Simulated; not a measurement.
Computed with DFT PBE, scalar-relativistic, plane waves, PAW. Cutoff 420 eV, Γ-centred meshes of about 0.25 Å⁻¹ or finer for metals and 0.3 Å⁻¹ for insulators (2π included), Gaussian smearing. No spin polarisation.

These are static total energies at zero pressure.

Two relaxed structures of Zn5O2:

A.

```xyz
7
Lattice="3.1395 0.0000 0.0000 -1.5697 2.7188 0.0000 0.0000 0.0000 11.5916" Properties=species:S:1:pos:R:3 pbc="T T T"
Zn    0.0000    1.8126    5.6160
Zn    0.0000    0.0000    2.7945
Zn    1.5697    0.9063    0.0394
Zn    1.5697    0.9063    7.7565
Zn    0.0000    1.8126    9.7496
O     0.0000    0.0000    4.7434
O     1.5697    0.9063    1.9890
```

B.

```xyz
7
Lattice="1.5064 0.8697 11.3831 -1.5064 0.8697 11.3831 0.0000 -1.7395 11.3831" Properties=species:S:1:pos:R:3 pbc="T T T"
Zn    0.0000    0.0000   20.1783
Zn    0.0000    0.0000    0.0000
Zn    0.0000    0.0000   13.9710
Zn    0.0000    0.0000   27.4319
Zn    0.0000    0.0000    6.7174
O     0.0000    0.0000   10.1230
O     0.0000    0.0000   24.0262
```

**Question.** Which is lower in energy, and by how much?

**Answer.** A is lower, by 59 meV/atom. A has space group P3m1 (No. 156), 14.1 Å³/atom and no gap on its mesh; B has space group R-3m (No. 166), 12.8 Å³/atom and no gap. Counting Zn atoms around O (those within 1.25 times the shortest such distance or 1.15 times the sum of covalent radii), A has O 4 and B has O 6. The lower one is the more open, so pressure narrows the difference. In A, Zn on its first site has 3 O at 2.01 Å and 3 Zn at 2.80 Å; Zn on its second site is surrounded by 4 O at 1.95–1.98 Å; O on its first site is surrounded by 4 Zn at 1.95–2.01 Å; 4 more sites not described. In B, Zn on a site of symmetry 3m has 3 O at 2.19 Å and 3 Zn at 2.71 Å; Zn on a site of symmetry -3m has 6 O at 2.15 Å; O is surrounded by 6 Zn at 2.15–2.19 Å, 9 O at 3.01–3.06 Å and 1 Zn at 3.41 Å; 1 more site not described. Both come from trial cells of a structure search.

Trial moments fell under 0.15 μB along the way in P3m1 and R-3m; another start might hold them. With atoms moved at random, A came back. B had no clear such test and can be a saddle point.

Wall times, where recorded: PBE single point (4 runs, 7 atoms), 25 to 38 s each on one thread; PBE cell relaxation (2 runs, 7 atoms), 3.8 to 4.3 min each on one thread; PBE phonon run, 7.7 min on 3 threads. They ran on Intel Xeon Platinum 8259CL (Skylake/Cascade Lake). Launch command of the longest: `dft run input.yaml --threads 3 --pin off --max-ram 7680MiB --backend cpu --events-out ev --progress --plain --runs-dir out`. Each time covers all that its run computed. The hosts were shared with other jobs. The program was a development build.
